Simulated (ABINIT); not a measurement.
# TePt (P-6m2) in ABINIT: reference runs

How does TePt come out in PBE? The cell is run as given and disturbed.

Everything below comes from runs of ABINIT 10.8.3 (patched build). Logs are shortened: lines on timing, memory, paths and dates and some standing lists are left out, and cuts for length are marked. The log counts tension as positive stress, the text compression.

## 1. The crystal as given

Symmetry: P-6m2, No. 187, hexagonal system. Conventional cell: a = 3.955 Å, b = 3.955 Å, c = 3.860 Å, α = 90.00°, β = 90.00°, γ = 120.00°. Pt (site symmetry -6m2) is surrounded by 6 Te at 2.99 Å. Te (site symmetry -6m2) has 6 Pt at 2.99 Å as nearest neighbours.

Measurements of this composition are mostly on another form, of space group No. 166.

## 2. Single point, PBE

The input, run.abi:

```
# Pseudopotentials
pp_dirpath "./"
pseudos "Pt.GGA_PBE-JTH.xml, Te.GGA_PBE-JTH.xml"

# Structure
acell 3.95487585 3.9548758569 3.85976289 Angstrom
rprim
     1.0000000000     0.0000000000     0.0000000000
    -0.5000000004     0.8660254036     0.0000000000
     0.0000000000     0.0000000000     1.0000000000
ntypat 2
znucl 78 52
natom 2
typat 1 2
xred
     0.0000000000     0.0000000000     0.0000000000
     0.6666666667     0.3333333333     0.5000000000

# Plane-wave basis
ecut 16.0
pawecutdg 32.0

# k points
kptopt 1
ngkpt 8 8 7
nshiftk 1
shiftk 0.0 0.0 0.0

# Exchange and correlation
ixc 11

# Bands and occupations
nband 12
occopt 3
tsmear 0.05 eV

# SCF cycle
nstep 100
tolvrs 1.0e-9

# Output
iomode 3
prtwf 0
prteig 0
prtebands 0
enunit 2
prtden 1
prtvha 1
prtvclmb 1
prtpot 1
```

Potentials or basis: JTH PAW PBE v2.0.

On the command line:

```sh
abinit run.abi > log 2>&1
```

run.abo:

```text
.Version 10.8.3 of ABINIT
 Symmetries : space group P-6 m 2 (#187); Bravais hP (primitive hexag.)
================================================================================
 Values of the parameters that define the memory need of the present run
     intxc =       0    ionmov =       0      iscf =      17    lmnmax =      18
     lnmax =       6     mgfft =      30  mpssoang =       3    mqgrid =    3001
     natom =       2  nloc_mem =       2    nspden =       1   nspinor =       1
    nsppol =       1      nsym =      12    n1xccc =       1    ntypat =       2
    occopt =       3   xclevel =       2
       mpw =        1090          nfft =       27000          nkpt =          40
 PAW method is used; the additional fine FFT grid is defined by:
   mgfftf=        40    nfftf =     64000
================================================================================
================================================================================

--------------------------------------------------------------------------------
------------- Echo of variables that govern the present computation ------------
--------------------------------------------------------------------------------
 -outvars: echo values of preprocessed input variables --------
            acell      7.4736322185E+00  7.4736322315E+00  7.2938947730E+00 Bohr
              amu      1.95080000E+02  1.27600000E+02
             ecut      1.60000000E+01 Hartree
           enunit           2
              ixc          11
         kptrlatt        8    0    0      0    8    0      0    0    7
          kptrlen      5.10572634E+01
            natom           2
            nband          12
            ngfft          30      30      30
          ngfftdg          40      40      40
             nkpt          40
            nstep         100
             nsym          12
           ntypat           2
           occopt           3
        pawecutdg      3.20000000E+01 Hartree
         pawxcdev           0
        prtebands           0
           prteig           0
           prtpot           1
         prtvclmb           1
           prtvha           1
            prtwf           0
            rprim      1.0000000000E+00  0.0000000000E+00  0.0000000000E+00
                      -5.0000000040E-01  8.6602540360E-01  0.0000000000E+00
                       0.0000000000E+00  0.0000000000E+00  1.0000000000E+00
          spgroup         187
           tolvrs      1.00000000E-09
           tsmear      1.83746611E-03 Hartree
            typat      1  2
           useylm           1
           xangst      0.0000000000E+00  0.0000000000E+00  0.0000000000E+00
                       1.9774379233E+00  1.1416743201E+00  1.9298814450E+00
            xcart      0.0000000000E+00  0.0000000000E+00  0.0000000000E+00
                       3.7368161061E+00  2.1574517899E+00  3.6469473865E+00
             xred      0.0000000000E+00  0.0000000000E+00  0.0000000000E+00
                       6.6666666667E-01  3.3333333333E-01  5.0000000000E-01
            znucl       78.00000   52.00000

================================================================================

 chkinp: Checking input parameters for consistency.

================================================================================
== DATASET  1 ==================================================================

--- !DatasetInfo
iteration_state: {dtset: 1, }
dimensions: {natom: 2, nkpt: 40, mband: 12, nsppol: 1, nspinor: 1, nspden: 1, mpw: 1090, }
cutoff_energies: {ecut:  16.0, pawecutdg:  32.0, }
electrons: {nelect:   1.60000000E+01, charge:   0.00000000E+00, occopt:   3.00000000E+00, tsmear:   1.83746611E-03, }
meta: {optdriver: 0, ionmov: 0, optcell: 0, iscf: 17, paral_kgb: 0, }
...

 Exchange-correlation functional for the present dataset will be:
  GGA: Perdew-Burke-Ernzerhof functional - ixc=11
  J.P.Perdew, K.Burke, M.Ernzerhof, PRL 77, 3865 (1996)

 Real(R)+Recip(G) space primitive vectors, cartesian coordinates (Bohr,Bohr^-1):
 R(1)=  7.4736322  0.0000000  0.0000000  G(1)=  0.1338037  0.0772516  0.0000000
 R(2)= -3.7368161  6.4723554  0.0000000  G(2)=  0.0000000  0.1545033  0.0000000
 R(3)=  0.0000000  0.0000000  7.2938948  G(3)=  0.0000000  0.0000000  0.1371010
 Unit cell volume ucvol=  3.5282030E+02 bohr^3
 Angles (23,13,12)=  9.00000000E+01  9.00000000E+01  1.20000000E+02 degrees

 Coarse grid specifications (used for wave-functions):

 getcut: wavevector=  0.0000  0.0000  0.0000  ngfft=  30  30  30
         ecut(hartree)=     16.000   => boxcut(ratio)=   2.23093

 getcut : COMMENT -
  Note that boxcut > 2.2 ; recall that boxcut=Gcut(box)/Gcut(sphere) = 2
  is sufficient for exact treatment of convolution.
  Such a large boxcut is a waste : you could raise ecut
  e.g. ecut=   19.908189 Hartrees makes boxcut=2

[... 51 lines left out ...]
  sigma(2 2)=  3.23405817E-04  sigma(3 1)=  0.00000000E+00
  sigma(3 3)=  4.88730062E-04  sigma(2 1)=  2.73007051E-11

--- !ResultsGS
iteration_state: {dtset: 1, }
comment   : Summary of ground state results
lattice_vectors:
- [  7.4736322,   0.0000000,   0.0000000, ]
- [ -3.7368161,   6.4723554,   0.0000000, ]
- [  0.0000000,   0.0000000,   7.2938948, ]
lattice_lengths: [   7.47363,    7.47363,    7.29389, ]
lattice_angles: [ 90.000,  90.000, 120.000, ] # degrees, (23, 13, 12)
lattice_volume:   3.5282030E+02
convergence: {deltae: -5.829E-11, res2:  8.797E-10, residm:  1.135E-04, diffor: null, }
etotal    :  -3.53231457E+01
entropy   :   0.00000000E+00
fermie    :  -8.59263333E-02
cartesian_stress_tensor: # hartree/bohr^3
- [  3.23405874E-04,   2.73007051E-11,   0.00000000E+00, ]
- [  2.73007051E-11,   3.23405817E-04,   0.00000000E+00, ]
- [  0.00000000E+00,   0.00000000E+00,   4.88730062E-04, ]
pressure_GPa:  -1.1136E+01
xred      :
- [  0.0000E+00,   0.0000E+00,   0.0000E+00, Pt]
- [  6.6667E-01,   3.3333E-01,   5.0000E-01, Te]
cartesian_forces: # hartree/bohr
- [  4.61166108E-27,   2.66254377E-27,  -0.00000000E+00, ]
- [ -4.61166108E-27,  -2.66254377E-27,  -0.00000000E+00, ]
force_length_stats: {min:   5.32508754E-27, max:   5.32508754E-27, mean:   5.32508754E-27, }
...

 Integrated electronic density in atomic spheres:
 ------------------------------------------------
 Atom  Sphere_radius  Integrated_density
    1        2.51622          8.38877782
    2        2.31107          2.95390218

================================================================================

 ----iterations are completed or convergence reached----

 Mean square residual over all n,k,spin=   74.927E-08; max=  11.354E-05
 reduced coordinates (array xred) for    2 atoms
       0.000000000000      0.000000000000      0.000000000000
       0.666666666667      0.333333333333      0.500000000000
 rms dE/dt=  6.2926E-26; max dE/dt=  0.0000E+00; dE/dt below (all hartree)
    1      -0.000000000000      0.000000000000      0.000000000000
    2      -0.000000000000      0.000000000000      0.000000000000

 cartesian coordinates (angstrom) at end:
    1      0.00000000000000     0.00000000000000     0.00000000000000
    2      1.97743792332268     1.14167432005324     1.92988144500000

 cartesian forces (hartree/bohr) at end:
    1      0.00000000000000     0.00000000000000    -0.00000000000000
    2     -0.00000000000000    -0.00000000000000    -0.00000000000000
 frms,max,avg= 3.0744407E-27 4.6116611E-27   0.000E+00  0.000E+00  0.000E+00 h/b

 cartesian forces (eV/Angstrom) at end:
    1      0.00000000000000     0.00000000000000    -0.00000000000000
    2     -0.00000000000000    -0.00000000000000    -0.00000000000000
 frms,max,avg= 1.5809410E-25 2.3714115E-25   0.000E+00  0.000E+00  0.000E+00 e/A
 length scales=  7.473632218467  7.473632231506  7.293894773042 bohr
              =  3.954875850000  3.954875856900  3.859762890000 angstroms
 Fermi (or HOMO) energy (hartree) =  -0.08593   Average Vxc (hartree)=  -0.36899
 Eigenvalues (hartree) for nkpt=  40  k points:
 kpt#   1, nband= 12, wtk=  0.00223, kpt=  0.0000  0.0000  0.0000 (reduced coord)
  -0.55076   -0.20035   -0.20035   -0.19748   -0.16072   -0.16072   -0.13964   -0.06980
  -0.05260   -0.05260    0.14667    0.15952
      occupation numbers for kpt#   1
   2.00000    2.00000    2.00000    2.00000    2.00000    2.00000    2.00000    0.00031
   0.00000    0.00000    0.00000    0.00000
 prteigrs : prtvol=0 or 1, do not print more k-points.

 Fermi (or HOMO) energy (eV) =  -2.33817   Average Vxc (eV)= -10.04080
 Eigenvalues (   eV  ) for nkpt=  40  k points:
 kpt#   1, nband= 12, wtk=  0.00223, kpt=  0.0000  0.0000  0.0000 (reduced coord)
 -14.98707   -5.45178   -5.45178   -5.37373   -4.37333   -4.37333   -3.79993   -1.89942
  -1.43133   -1.43133    3.99110    4.34076
 prteigrs : prtvol=0 or 1, do not print more k-points.

--- !EnergyTerms
iteration_state     : {dtset: 1, }
comment             : Components of total free energy in Hartree
kinetic             :  1.03355177917319E+01
hartree             :  5.74629297593643E+00
xc                  : -6.80763627272929E+00
Ewald energy        : -3.35438189134165E+01
psp_core            :  6.44213066652646E+00
local_psp           : -1.88585032309062E+01
PAW spherical_terms :  1.36337730543775E+00
internal            : -3.53226396774194E+01
'-kT*entropy'       : -4.79655865843345E-04
total_energy        : -3.53231193332853E+01
total_energy_eV     : -9.61191043590905E+02
...

--- !EnergyTermsDC
iteration_state     : {dtset: 1, }
comment             : '"Double-counting" decomposition of free energy'
band_energy         : -3.58954332367881E+00
Ewald energy        : -3.35438189134165E+01
psp_core            :  6.44213066652646E+00
xc_dc               : -6.38081546102221E+00
PAW spherical_terms :  1.74938101070244E+00
internal            : -3.53226660208886E+01
'-kT*entropy'       : -4.79655865843345E-04
total_energy_dc     : -3.53231456767544E+01
total_energy_dc_eV  : -9.61191760433219E+02
...

--- !EnergyTermsWithPAWCore
iteration_state     : {dtset: 1, }
comment             : 'Components of total free energy, including PAW core contributions'
Total energy        : -2.52083165379283E+04
Total energy DC     : -2.52083165642718E+04
Total energy (eV)   : -6.85953237924517E+05
Total energy DC (eV): -6.85953238641360E+05
...

 Cartesian components of stress tensor (hartree/bohr^3)
  sigma(1 1)=  3.23405874E-04  sigma(3 2)=  0.00000000E+00
  sigma(2 2)=  3.23405817E-04  sigma(3 1)=  0.00000000E+00
  sigma(3 3)=  4.88730062E-04  sigma(2 1)=  2.73007051E-11

-Cartesian components of stress tensor (GPa)         [Pressure= -1.1136E+01 GPa]
- sigma(1 1)=  9.51492932E+00  sigma(3 2)=  0.00000000E+00
- sigma(2 2)=  9.51492765E+00  sigma(3 1)=  0.00000000E+00
- sigma(3 3)=  1.43789349E+01  sigma(2 1)=  8.03214476E-07

== END DATASET(S) ==============================================================
================================================================================

 -outvars: echo values of variables after computation  --------
            acell      7.4736322185E+00  7.4736322315E+00  7.2938947730E+00 Bohr
           etotal     -3.5323145677E+01
            fcart      4.6116610838E-27  2.6625437708E-27 -0.0000000000E+00
                      -4.6116610838E-27 -2.6625437708E-27 -0.0000000000E+00
            rprim      1.0000000000E+00  0.0000000000E+00  0.0000000000E+00
                      -5.0000000040E-01  8.6602540360E-01  0.0000000000E+00
                       0.0000000000E+00  0.0000000000E+00  1.0000000000E+00
           strten      3.2340587428E-04  3.2340581735E-04  4.8873006221E-04
                       0.0000000000E+00  0.0000000000E+00  2.7300705131E-11
           xangst      0.0000000000E+00  0.0000000000E+00  0.0000000000E+00
                       1.9774379233E+00  1.1416743201E+00  1.9298814450E+00
             xred      0.0000000000E+00  0.0000000000E+00  0.0000000000E+00
                       6.6666666667E-01  3.3333333333E-01  5.0000000000E-01
 Calculation completed.
```

It took 22 s on 1 thread of Arm Neoverse V1, shared host; peak memory 0.12 GiB.

What came out:

```yaml
Free_energy: -961.1918 eV
Pressure: -11.1 GPa
Band_gap_on_the_k_mesh: none (metal or under the smearing width)
Valence_electrons_inside_the_program's_atomic_spheres: Pt 8.39; Te 2.95
```

Stress tensor (GPa, compression positive):
```
 -9.51   0.00   0.00
  0.00  -9.51   0.00
  0.00   0.00 -14.38
```

Levels at points of the mesh, in eV from the Fermi level:
```tsv
k point	band 4	band 5	band 6	band 7	band 8	band 9	band 10	band 11	band 12
(0.00, 0.00, 0.00)	-3.04	-2.04	-2.04	-1.46	0.44	0.91	0.91	6.33	6.68
(0.50, 0.00, 0.00)	-2.81	-2.23	-2.16	-1.40	-1.09	1.47	2.41	5.55	7.29
```

## 3. Single point, PBE (atoms moved at random, drawn with an rms of 0.05 Å)

The input, run.abi:

```
pp_dirpath "./"
pseudos "Pt.GGA_PBE-JTH.xml, Te.GGA_PBE-JTH.xml"

acell 3*1.0 Angstrom
rprim
     3.9548758500     0.0000000000     0.0000000000
    -1.9774379300     3.4250229600     0.0000000000
     0.0000000000     0.0000000000     3.8597628900
ntypat 2
znucl 78 52
natom 2
typat 1 2
xred
     0.0085090000     0.0033000000    -0.0137050000
     0.6513250000     0.3293910000     0.5054590000
chkprim 0
chksymtnons 0
tolsym 1.0e-6

ecut 16.0
pawecutdg 32.0

kptopt 1
ngkpt 8 8 7
nshiftk 1
shiftk 0.0 0.0 0.0

ixc 11

nband 12
occopt 3
tsmear 0.00183747

nstep 100
tolvrs 1.0e-9

iomode 3
prtwf 0
prtden 0
prteig 0
prtebands 0
```

Potentials or basis: JTH PAW PBE v2.0.

On the command line:

```sh
abinit run.abi > log 2>&1
```

Wall time 1.8 min (1 thread of Arm Neoverse V1, shared host); peak memory 0.2 GiB.

Results (log left out):

```
Free energy                                           : -961.2000 eV
Pressure                                              : -10.9 GPa
Largest force                                         : 0.135 eV/Å
Band gap on the k mesh                                : none (metal or under the smearing width)
Valence electrons inside the program's atomic spheres : Pt 8.38; Te 2.96
```

Forces on the atoms (eV/Å):
```
Pt   0.087  0.022 -0.100
Te  -0.087 -0.022  0.100
```

Stress tensor (GPa, compression positive):
```
 -9.37  -0.57  -0.22
 -0.57  -9.14  -0.09
 -0.22  -0.09 -14.08
```

Levels at points of the mesh, in eV from the Fermi level:
| k point | band 4 | band 5 | band 6 | band 7 | band 8 | band 9 | band 10 | band 11 | band 12 |
| --- | --- | --- | --- | --- | --- | --- | --- | --- | --- |
| (0.00, 0.00, 0.00) | -3.09 | -2.16 | -2.00 | -1.41 | 0.39 | 0.80 | 1.03 | 6.24 | 6.51 |
| (0.50, 0.00, 0.00) | -2.79 | -2.29 | -2.02 | -1.48 | -1.16 | 1.62 | 2.54 | 5.50 | 7.09 |
| (0.00, 0.50, 0.00) | -2.90 | -2.36 | -2.08 | -1.40 | -1.07 | 1.38 | 2.38 | 5.56 | 7.29 |
| (0.50, 0.50, 0.00) | -2.91 | -2.40 | -2.11 | -1.39 | -1.05 | 1.30 | 2.33 | 5.59 | 7.35 |

The run has no spin-orbit coupling, so splittings on Pt, Te are missing.
